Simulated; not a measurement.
# TiTe, rocksalt type: one geometry, two states

An SCF can end in more than one state. Here TiTe, rocksalt type, a known structure type filled with other elements, at an estimated volume, is run from each state found earlier: which lies lowest, and what else changes?

All numbers below are computed with an electronic-structure code (DFT, PBE, plane waves, PAW).

## Step 1: The structure

It takes space group Fm-3m (No. 225, cubic). Conventional cell: a = 5.994 Å, b = 5.994 Å, c = 5.994 Å, α = 90.00°, β = 90.00°, γ = 90.00°. Ti (site symmetry m-3m) has 6 Te at 3.00 Å as nearest neighbours. Te (site symmetry m-3m) is surrounded by 6 Ti at 3.00 Å.

Coordinates:

```
Ti Te
1.0
     5.99380    2.99690    2.99690
     2.99690    5.99380    2.99690
     2.99690    2.99690    5.99380
Ti Te
2 2
Direct
  0.00000 0.00000 0.00000
  0.50000 0.50000 0.50000
  0.25000 0.25000 0.25000
  0.75000 0.75000 0.75000
```

The states: A, Ti1 up, Ti2 down (collinear spin); B, Ti1 up, Ti2 up (collinear spin). Each run reads its own saved solution as saved_state.

## Step 2: State A: the run

File input.yaml:

```yaml
crystal:
  lattice:
    - [5.99380307, 2.99690154, 2.99690154]
    - [2.99690154, 5.99380307, 2.99690154]
    - [2.99690154, 2.99690154, 5.99380307]
  atoms:
    - { symbol: Ti, position: [0.0, 0.0, 0.0], spin: 2.0 }
    - { symbol: Ti, position: [0.5, 0.5, 0.5], spin: -2.0 }
    - { symbol: Te, position: [0.25, 0.25, 0.25] }
    - { symbol: Te, position: [0.75, 0.75, 0.75] }
kpoints:
  mp_grid: { grid: [6, 6, 6], shift: [0, 0, 0] }
  band_path:
    path:
      - [0.0, 0.0, 0.0]
      - [0.5, 1.0, 0.5]
      - [0.875, 1.25, 0.875]
      - [1.125, 1.125, 0.75]
      - [0.0, 0.0, 0.0]
      - [1.0, 1.0, 1.0]
      - [1.0, 1.25, 0.75]
      - [0.5, 1.0, 0.5]
    npoints: 20
magnetization:
  spin_polarized: true
scf:
  occupations: { method: fermi_dirac }
  lower_state_search: "off"
  max_iter: 200
hamiltonian:
  pseudopotentials: { kind: paw }
  xc: pbe
basis:
  ecutwfc: 420
  fft_grid_basis: typed
output:
  forces: true
  stress: true
  eigenvalues: true
  bader: true
  populations: true
  elf: true
  write_potential: true
  volumetric_format: npy
  dos:
    e_range: [-12, 8]
    de: 0.05
    projected: { site_lists: { Te: [Te], Ti: [Ti] } }
checkpoint:
  read: saved_state
```

Launch:

```bash
> dft run input.yaml --threads 1 --pin off --max-ram 2560MiB --backend cpu --events-out ev --progress --plain --runs-dir out
```

What it wrote (excerpt; [...] marks lines left out):

```text
Warning: checkpoint.read: basis.xc_grid differs: saved 1, current 2 (points along each axis for each point of the dense box; where the key is left out runs that use forces, runs that use the stress, dielectric runs by a finite field, finite-displacement phonons, runs of [...]
Warning: RAYON_NUM_THREADS=1 ignored (pool sized by the plan → 1); use --threads N
[...]
Pseudopotentials: kind: paw
Pseudopotential: Ti, paw, valence charge 12, recommended cutoff 420 eV (normal), Ti.paw
Pseudopotential: Te, paw, valence charge 16, recommended cutoff 420 eV (normal), Te.paw
Functional definition: PBE
[...]
Crystal: 4 atoms, lattice volume = 107.666 Å³
Basis set: ecut = 420 eV, 2123 PW (Γ), exchange–correlation on 100×100×100 points (8 copies of the dense FFT grid, shifted against one another)
Bands: 36, of which v1, the nominal top of the filled ones, is band 28 counted from 1 (27 counted from 0)
Symmetry: 12 space group operations
Space group: R-3m (ITA 166), of the structure as read, at distance tolerance 4.8e-5 Å
Magnetic group: BNS 166.102 (UNI 1332), of the structure as read, at distance tolerance 4.8e-5 Å
k-points: 32 of 216
[...]
Starting moments: Σ|m| = 4 μB on 2 of 4 sites; this step starts from the density that it was given
[...]
the translation (0.5, 0.5, 0.5) carries every atom to within crystal.symmetry.tolerance of an atom of its element with the starting moment reversed, but both spin channels are solved: the run starts from a saved state that isn't shown to keep it, or this solve from the single point that [...]
SCF converged after 13 iterations
Magnetization: 0.0001 μB (28.0000 up, 28.0000 down)
Absolute magnetization: 3.7948 μB (∫|ρ↑−ρ↓|, with the PAW one-centre terms)
Spin contamination: 1.3304 ħ² per cell (⟨S²⟩ above its minimum at these occupations)
Per-site moments (μB) at R_I (Å): [(1.5113904069635946, 1.23622188215625), (-1.5113408426186565, 1.2362218821562494), (2.153981970758059e-6, 1.23622188215625), (2.1539819707267285e-6, 1.2362218821562494)]
Free energy (F): -18960.527302 eV
[...]
E sigma→0 (E₀):  -18960.412736 eV
Entropy (-TS):   -0.229133 eV (-57.283 meV/atom)
Fermi energy:    10.449518 eV
[...]
--- Forces (eV/Å), atoms counted from 1 ---
  atom   1  Ti     0.00000000     0.00000000    -0.00000000
  atom   2  Ti     0.00000000     0.00000000    -0.00000000
  atom   3  Te     0.00002875     0.00002875     0.00002875
  atom   4  Te    -0.00002875    -0.00002875    -0.00002875
[...]
--- Stress (GPa, compression-positive) ---
       -5.999157      -0.232986      -0.232986
       -0.232986      -5.999157      -0.232986
       -0.232986      -0.232986      -5.999157
  P = ⅓ Tr σ = -5.9992 GPa (-59.992 kbar)
--- Band table (eV; the first three rows and the last of 64) ---
[...]
--- Löwdin populations: 4 sites ---
  site symbol       q [e]    m [muB]
     0     Ti     11.4184     1.8451
     1     Ti     11.4183    -1.8450
     2     Te     16.4578     0.0000
     3     Te     16.4578     0.0000
  spilling = 0.004423 (of n_electrons = 56.000000)
--- Bader charges: 4 sites ---
  site symbol  charge [e]  shift [e]    m [muB]
     0     Ti      1.2008     0.0029     1.6247
     1     Ti      1.2008     0.0029    -1.6247
     2     Te     -1.2008     0.0029     0.0000
     3     Te     -1.2008     0.0029     0.0000
  estimated error of the sums over rays = 4.1e-4 e
```

Wall time 80 s (1 thread of Arm Neoverse V1, shared host); peak memory 0.83 GiB.

## Step 3: State A: levels and charges

Counts of states in windows (eV from the Fermi level; tetrahedra), total and projected:

```tsv
from	to	total	up	down	Te p	Ti s	Ti d
-6.0	-5.0	1.15	0.57	0.57	0.78	0.23	0.10
-5.0	-4.0	2.78	1.39	1.39	2.13	0.29	0.24
-4.0	-3.0	4.73	2.37	2.37	3.59	0.10	0.92
-3.0	-2.0	3.18	1.59	1.59	2.39	0.01	0.72
-2.0	-1.0	0.22	0.11	0.11	0.14	0.00	0.07
-1.0	0.0	3.62	1.81	1.81	0.18	0.05	3.27
0.0	1.0	5.79	2.90	2.90	0.33	0.22	5.02
```

The bands computed are complete only to about 1.9 eV above the Fermi level.

By element, from the tables in the log (a charge is positive for electrons lost): Löwdin charges also hold the electrons that the projection spills.

```tsv
element	atoms	Bader charge (e)	Bader volume (Å³)	Löwdin charge (e)	Bader moment, size (μB)
Ti	2	+1.20	15.2	+0.58	1.62
Te	2	-1.20	38.6	-0.46	0.00
```

Löwdin charges rest on a small set of atomic orbitals that misses 0.4 % of the electrons, so they need not add up to the cell's charge and can differ from Bader's even in sign.

The main site moments: Ti1 up, Ti2 down.

## Step 4: Run from state B

Changes to input.yaml since step 2:

```diff
@@ -7,3 +7,3 @@
     - { symbol: Ti, position: [0.0, 0.0, 0.0], spin: 2.0 }
-    - { symbol: Ti, position: [0.5, 0.5, 0.5], spin: -2.0 }
+    - { symbol: Ti, position: [0.5, 0.5, 0.5], spin: 2.0 }
     - { symbol: Te, position: [0.25, 0.25, 0.25] }
@@ -12,13 +12,2 @@
   mp_grid: { grid: [6, 6, 6], shift: [0, 0, 0] }
-  band_path:
-    path:
-      - [0.0, 0.0, 0.0]
-      - [0.5, 1.0, 0.5]
-      - [0.875, 1.25, 0.875]
-      - [1.125, 1.125, 0.75]
-      - [0.0, 0.0, 0.0]
-      - [1.0, 1.0, 1.0]
-      - [1.0, 1.25, 0.75]
-      - [0.5, 1.0, 0.5]
-    npoints: 20
 magnetization:
```

Launch:

```bash
> dft run input.yaml --threads 1 --pin off --max-ram 2560MiB --backend cpu --events-out ev --progress --plain --runs-dir out
```

What it wrote (excerpt; [...] marks lines left out):

```text
Warning: checkpoint.read: basis.xc_grid differs: saved 1, current 2 (points along each axis for each point of the dense box; where the key is left out runs that use forces, runs that use the stress, dielectric runs by a finite field, finite-displacement phonons, runs of [...]
Warning: RAYON_NUM_THREADS=1 ignored (pool sized by the plan → 1); use --threads N
[...]
[... 4 set-up lines as earlier in the session ...]
[...]
Crystal: 4 atoms, lattice volume = 107.666 Å³
Basis set: ecut = 420 eV, 2123 PW (Γ), exchange–correlation on 100×100×100 points (8 copies of the dense FFT grid, shifted against one another)
Bands: 36, of which v1, the nominal top of the filled ones, is band 28 counted from 1 (27 counted from 0)
Symmetry: 24 space group operations
Space group: Fm-3m (ITA 225), of the structure as read, at distance tolerance 4.8e-5 Å
[...]
Entropy (-TS):   -0.267325 eV (-66.831 meV/atom)
Fermi energy:    10.512961 eV
[...]
--- Forces (eV/Å), atoms counted from 1 ---
  atom   1  Ti     0.00000000    -0.00000000    -0.00000000
  atom   2  Ti     0.00000000    -0.00000000     0.00000000
  atom   3  Te     0.00000000     0.00000000    -0.00000000
  atom   4  Te     0.00000000     0.00000000     0.00000000
[...]
--- Stress (GPa, compression-positive) ---
       -5.703625       0.009601       0.009601
        0.009601      -5.703625       0.009601
        0.009601       0.009601      -5.703625
  P = ⅓ Tr σ = -5.7036 GPa (-57.036 kbar)
--- Band table (eV; the first three rows and the last of 64) ---
[...]
--- Löwdin populations: 4 sites ---
  site symbol       q [e]    m [muB]
     0     Ti     11.4220     1.9009
     1     Ti     11.4220     1.9009
     2     Te     16.4544    -0.1131
     3     Te     16.4544    -0.1131
  spilling = 0.004417 (of n_electrons = 56.000000)
--- Bader charges: 4 sites ---
  site symbol  charge [e]  shift [e]    m [muB]
     0     Ti      1.1977     0.0028     1.6569
     1     Ti      1.1977     0.0028     1.6569
     2     Te     -1.1977     0.0028     0.1738
     3     Te     -1.1977     0.0028     0.1738
  estimated error of the sums over rays = 3.8e-4 e
```

Wall time 67 s (1 thread of Arm Neoverse V1, shared host); peak memory 0.56 GiB.

## Step 5: State B: levels and charges

Counts of states in windows (eV from the Fermi level; tetrahedra), total and projected:

```tsv
from	to	total	up	down	Te p	Ti s	Ti d
-6.0	-5.0	1.39	1.00	0.38	0.96	0.26	0.12
-5.0	-4.0	2.72	1.21	1.50	2.09	0.27	0.24
-4.0	-3.0	4.88	2.75	2.13	3.70	0.10	0.97
-3.0	-2.0	2.88	0.99	1.88	2.20	0.01	0.62
-2.0	-1.0	0.36	0.26	0.10	0.13	0.00	0.22
-1.0	0.0	3.28	3.19	0.10	0.11	0.05	3.03
```

The bands computed are complete only to about 1.2 eV above the Fermi level.

Gathered by element (positive charge: electrons given up): Löwdin charges also hold the electrons that the projection spills.

```tsv
element	atoms	Bader charge (e)	Bader volume (Å³)	Löwdin charge (e)	Bader moment, size (μB)
Ti	2	+1.20	15.2	+0.58	1.66
Te	2	-1.20	38.7	-0.45	0.17
```

Löwdin charges rest on a small set of atomic orbitals that misses 0.4 % of the electrons, so they need not add up to the cell's charge and can differ from Bader's even in sign.

The main site moments: Ti1 up, Ti2 up.

## Step 6: Results

```tsv
state	free energy (meV/atom)	largest site moment (μB)	size of the net moment (μB/cell)	gap (eV)	pressure (GPa)	largest force (eV/Å)	SCF cycles
A	0.0	1.51	0.00	metal	-6.0	0.00	13
B	26.6	1.55	3.66	metal	-5.7	0.00	16
```

What this shows: State A wins by 26.6 meV per atom over B. Every run converged, so convergence alone does not show that a state is the lowest.
